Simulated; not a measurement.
Computed with an electronic-structure code (plane waves, PAW, 420 eV cutoff): PBE, scalar-relativistic, collinear spin, Γ-centred 14×14×14 mesh, 0.05 eV Gaussian smearing; PAW files: the program's generated set soft_2.

A crystal of composition XSi2, relaxed at this level of theory, gives this pattern between 10° and 80°.

Cu Kα1 powder pattern (kinematic, no thermal factors).
2θ (°) (relative intensity): 16.81 (42), 27.62 (100), 33.99 (25), 36.81 (96), 37.49 (53), 41.35 (20), 50.97 (10), 51.49 (31), 52.01 (6), 54.06 (18), 57.03 (8), 61.78 (21), 65.42 (15), 65.86 (11), 67.20 (32), 68.07 (17), 71.54 (1), 77.49 (6), 78.32 (7), 80.00 (6)

Which lattice and cell does the pattern come from?

Tetragonal, space group I4/mmm (No. 139), a = 3.390 Å, b = 3.390 Å, c = 10.542 Å, α = 90.00°, β = 90.00°, γ = 90.00°. The line positions fix the lattice at most, not the space group, and lines under 1 % of the strongest aren't listed; this is the group of the computed cell.

The calculation on XSi2, where X is one element, gave:

```json
{
 "Band gap": "zero (metallic)",
 "Density of states at the Fermi level": "0.73 states/(eV·atom)",
 "Magnetic state": "ferromagnetic",
 "Site spin moments": "X 6.73 μB",
 "Spin moment of the cell": "6.92 μB",
 "Bader charges": "X 1.09; Si -0.54 e",
 "f electrons (orthogonalised atomic orbitals)": "X 6.78",
 "Formation energy from the elements (0 K, uncorrected)": "-0.27 eV/atom",
 "Bulk modulus (Birch–Murnaghan)": "64 GPa",
 "Pressure derivative B0′": "4.3"
}
```

Sites: X on 2a, Si on 4e.

Which element is X?
A. Eu
B. Tb
C. Sm
D. Pm

A. X is Eu, so the compound is EuSi2.

This is a trial structure; measured cells of the compound in the Crystallography Open Database are in space group P6/mmm.

Without a U the 4f levels of Eu lie too near the Fermi level, so their share of the states there, and what hangs on it, is overstated. Spin–orbit coupling, which matters for such heavy elements, is left out. The run wasn't fully tested for a lower electronic state. Site moments are of spin, integrated over atomic spheres. The moments were started parallel, and the real magnetic order may be another.

Timing: 8 of the runs behind this (inputs of 3 atoms) needed 59 to 76 s of wall time each (median 66 s), on 2 threads of Arm Neoverse V2. Launch command: `dft run input.yaml --threads 2 --pin off --max-ram 2662MiB --backend cpu --events-out ev --progress --plain --runs-dir out`. The hosts were shared, and the program was a development build.
